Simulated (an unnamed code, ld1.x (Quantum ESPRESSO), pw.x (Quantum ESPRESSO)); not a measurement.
# Be (Z = 4): does the PAW potential hold in the solid?

```json
{
 "Element": "Be (Z = 4)",
 "Generator": "ld1.x (Quantum ESPRESSO) 7.5",
 "Type": "PAW",
 "Functional": "PBEsol",
 "Relativity": "scalar-relativistic",
 "Frozen core": "[He]",
 "Valence charge": "2",
 "Reference configuration": "2s1.75 2p0.25",
 "Partial waves": "2s (bound): rcut 1.50, rcutus 1.70 bohr; 2s channel at 0.35 Ry: rcut 1.50, rcutus 1.70 bohr; 2p (bound): rcut 4.10, rcutus 4.35 bohr; 2p channel at 1.4 Ry: rcut 4.10, rcutus 4.35 bohr; 3d channel at 0.4 Ry: rcut 3.55, rcutus 4.10 bohr",
 "Local potential": "all-electron potential smoothed inside 1.65 bohr (lloc = -1)",
 "Core correction": "a·sin(br)/r model core inside 1.30 bohr",
 "Augmentation charge": "PSQ, inside the norm-conserving radii"
}
```

Crystal test: diamond Be in pw.x 7.5, no spin, 9³ k-points, Fermi–Dirac smearing 0.01 Ry, cutoffs 40/320 Ry. The lattice is a test structure that the element need not adopt, and mesh and smearing are coarse.

pw.x input:

```
&control
  calculation='scf', prefix='x', pseudo_dir='./', outdir='./tmp', tstress=.true., disk_io='none'
/
&system
  ibrav=0, nat=2, ntyp=1, ecutwfc=40, ecutrho=320, nbnd=9,
  occupations='smearing', smearing='fd', degauss=0.01
/
&electrons
  conv_thr=1e-09, mixing_beta=0.4, electron_maxstep=70
/
ATOMIC_SPECIES
Be 1.0 Be.UPF
CELL_PARAMETERS angstrom
  0.00000000 2.44034798 2.44034798
  2.44034798 0.00000000 2.44034798
  2.44034798 2.44034798 0.00000000
ATOMIC_POSITIONS crystal
Be 0.0000 0.0000 0.0000
Be 0.2500 0.2500 0.2500
K_POINTS automatic
9 9 9 0 0 0
```

```bash
pw.x < Be.scf.in > Be.scf.out
```

Problem. How does the run end?

Solution. Failed: no self-consistency to 1e-9 Ry within 70 iterations. The largest radius (4.35 bohr) exceeds half the bond length (2.00 bohr), so the spheres overlap, which is one possible source of error among others. The log shows:

```
     scf convergence threshold =      1.0E-09
     Exchange-correlation= SLA  PW   PSX  PSC
     number of k points=    35  Fermi-Dirac smearing, width (Ry)=  0.0100
     iteration #  1     ecut=    40.00 Ry     beta= 0.40
     total energy              =     -13.00467937 Ry
     estimated scf accuracy    <       0.00547314 Ry
     iteration #  2     ecut=    40.00 Ry     beta= 0.40
     total energy              =     -13.01499571 Ry
     estimated scf accuracy    <       0.00185076 Ry
     iteration #  3     ecut=    40.00 Ry     beta= 0.40
     c_bands:  1 eigenvalues not converged
     total energy              =     -13.02068357 Ry
     estimated scf accuracy    <       0.00017283 Ry
     iteration #  4     ecut=    40.00 Ry     beta= 0.40
     c_bands:  2 eigenvalues not converged
     c_bands:  3 eigenvalues not converged
     c_bands:  1 eigenvalues not converged
     [... 31 repeated lines left out ...]
     total energy              =     -13.02270278 Ry
     estimated scf accuracy    <       0.00066662 Ry
     [... 62 iterations left out ...]
     iteration # 67     ecut=    40.00 Ry     beta= 0.40
     total energy              =     -13.00737239 Ry
     estimated scf accuracy    <       0.00066888 Ry
     iteration # 68     ecut=    40.00 Ry     beta= 0.40
     [... 23 repeated lines left out ...]
     total energy              =     -21.74527365 Ry
     estimated scf accuracy    <    1016.09891901 Ry
     iteration # 69     ecut=    40.00 Ry     beta= 0.40
     [... 8 repeated lines left out ...]
     total energy              =     -23.15485684 Ry
     estimated scf accuracy    <    1013.64076525 Ry
     iteration # 70     ecut=    40.00 Ry     beta= 0.40
     [... 10 repeated lines left out ...]
     total energy              =      -3.94982739 Ry
     estimated scf accuracy    <    1019.73603858 Ry
     convergence NOT achieved after  70 iterations: stopping
     Message from routine punch:
     Nothing written, as per user request (disk_io='none')
```
